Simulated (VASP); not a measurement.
Crystal: YS.

```
CELL_PARAMETERS angstrom
0.00000 2.74365 2.74365
2.74365 0.00000 2.74365
2.74365 2.74365 0.00000
ATOMIC_POSITIONS crystal
Y 0.00000 0.00000 0.00000
S 0.50000 0.50000 0.50000
```

The cell was built by a generator and needn't be a form met in nature.

```yaml
Program: VASP 6.6.1
Task: relaxation of cell and atoms
Functional: r2SCAN
Potentials_or_basis: VASP PAW PBE potentials, release 64 (Y_sv, S)
Cutoff: 600 eV
k_mesh: 12 × 12 × 12
Occupations: methfessel-paxton, width 0.1 eV
Spin: no spin polarisation
```

At the start: pressure 2.1 GPa; volume 20.65 Å³/atom.

Problem. Where does the relaxation end?

Solution. Over 3 steps the energy falls by 2.6 meV/atom and the volume is 21.07 Å³/atom (+2.0 %); space group Fm-3m (No. 225, to 0.05 Å).

Step by step:
```csv
step,energy change (eV),largest force (eV/Å),pressure (GPa),volume (Å³)
1,0.0000,0.0000,2.09,41.31
2,-0.0006,0.0000,-1.80,42.93
3,-0.0052,0.0000,0.01,42.13
```

Final structure:
```cif
data_structure
_symmetry_space_group_name_H-M 'P 1'
_symmetry_Int_Tables_number 1
_cell_length_a 3.9058
_cell_length_b 3.9058
_cell_length_c 3.9058
_cell_angle_alpha 60.000
_cell_angle_beta 60.000
_cell_angle_gamma 60.000
_cell_volume 42.13
loop_
_atom_site_label
_atom_site_type_symbol
_atom_site_fract_x
_atom_site_fract_y
_atom_site_fract_z
_atom_site_occupancy
Y1 Y 0.00000 0.00000 0.00000 1
S1 S 0.50000 0.50000 0.50000 1
```

Caveat: the PAW data sets were made with another functional, which shifts forces and pressure a little.

The r2SCAN cell relaxation behind this (2 atoms in its input) took 4 min on one MPI rank of Intel Xeon Platinum 8488C (Sapphire Rapids). Launch command: `mpirun -np 1 vasp_std > vasp.out`. The host was shared with other jobs.
